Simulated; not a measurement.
**What a trial cell of BaP3 relaxes into**

All numbers below come from DFT PBE, scalar-relativistic, plane waves, PAW. Cutoff 420 eV, Γ-centred k mesh, Gaussian smearing, no spin polarisation in the final step.

This is the end of a relaxation of cell and atoms.

```xyz
8
Lattice="5.5071 0.0000 0.0000 -2.7535 4.7693 0.0000 0.0000 0.0000 9.8198" Properties=species:S:1:pos:R:3 pbc="T T T"
Ba    0.0000    3.1795    2.4550
Ba    2.7535    1.5898    7.3649
P     1.2659    0.0000    0.0000
P     0.6330    1.0963    4.9099
P    -0.6330    1.0963    0.0000
P     4.2412    0.0000    4.9099
P     2.1206    3.6730    0.0000
P    -2.1206    3.6730    4.9099
```

The zero of energy is the elements' standard structures at the same level; no fitted shifts are applied.

Problem. What space group does it have?

Solution. P6_322 (No. 182). Conventional cell: a = 5.507 Å, c = 9.820 Å. Ba has 6 P at 3.28 Å; P has 2 P at 2.19 Å.

Problem. How far does it lie from the elements in energy?

Solution. -0.31 eV/atom.

Problem. Is it a metal?

Solution. Yes, bands cross the Fermi level on the 12×12×4 mesh.

The final run used a 12×12×4 mesh on its 8-atom cell and 0.10 eV smearing. The k mesh leaves about 4 meV/atom of noise in metals. The cell came from a trial start, so BaP3 may not exist in this structure.

Cost: 4 runs of about 7.6 core-minutes in all, on Arm Neoverse V1 (shared hosts).